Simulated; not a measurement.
## CuPbSeO: reading a single point

```
Cu Se Pb O
1.0
     4.35507   -0.01505    0.00502
    -0.01505    4.28167   -0.01250
     0.01137   -0.02828    9.67431
Cu Se Pb O
2 2 2 2
Direct
  0.74987 0.26219 0.49166
  0.25906 0.75364 0.51213
  0.24575 0.27139 0.34504
  0.74384 0.77148 0.65033
  0.26282 0.76324 0.00139
  0.75939 0.22296 0.00055
  0.26522 0.27332 0.92762
  0.72891 0.75695 0.06527
```

Single point with r2SCAN, with U_eff = 5.43 eV on Cu d (all-electron-ortho-atomic projectors), collinear spin. Cutoff 500 eV, PAW datasets, 4×4×2 (shifted by 0.5, 0.5, 0.5 steps) k mesh, fermi-dirac filling (width 0.1 eV).

The state carries no moments; the state need not be the lowest.

Q: Is there a gap?

A: It is a metal, with about 7.2 states/eV a cell as the mean within 0.25 eV of the Fermi level, mostly Se p (62 %) and Cu d (15 %).

Q: How is the charge shared?

A: Bader charges in e: Cu +0.44, Pb +1.36, Se -0.66, O -1.14. In the mean Pb gives up most and O takes most.

Q: What does the stress say?

A: The pressure is 4.5 GPa (compression positive), so with the atoms held at these fractions the cell would first expand; the forces are large, so a full relaxation may end otherwise. The principal stresses -5.2, 8.4, 10.3 GPa differ, so its shape would change too.

Q: Describe some of the short contacts.

A: Pb–O at 2.10 Å: least valence density 0.69 e/Å³ and ELF 0.22 there. Cu–Se at 2.50 Å: least valence density 0.37 e/Å³ and ELF 0.24 there. Cu–Cu at 3.02 Å: least valence density 0.12 e/Å³ and ELF 0.13 there. These are pseudo-fields; inside the PAW spheres they differ from the all-electron ones.

Q: Which atom feels the largest force, and which way?

A: The largest is on Pb6: 2.64 eV/Å, components (0.62, 2.51, -0.54). It makes 168° with the line to a nearest neighbour, O8 at 2.10 Å, pointing away from it.

Origin: a cell with some sites substituted, so it need not be a known compound. Caveats: the input typed no starting moments; the k mesh is coarse if the cell is a metal; atoms or cell far from equilibrium.

The run behind this (8 atoms in its input) took 2.6 min on one thread (processor not recorded). The program was a development build.
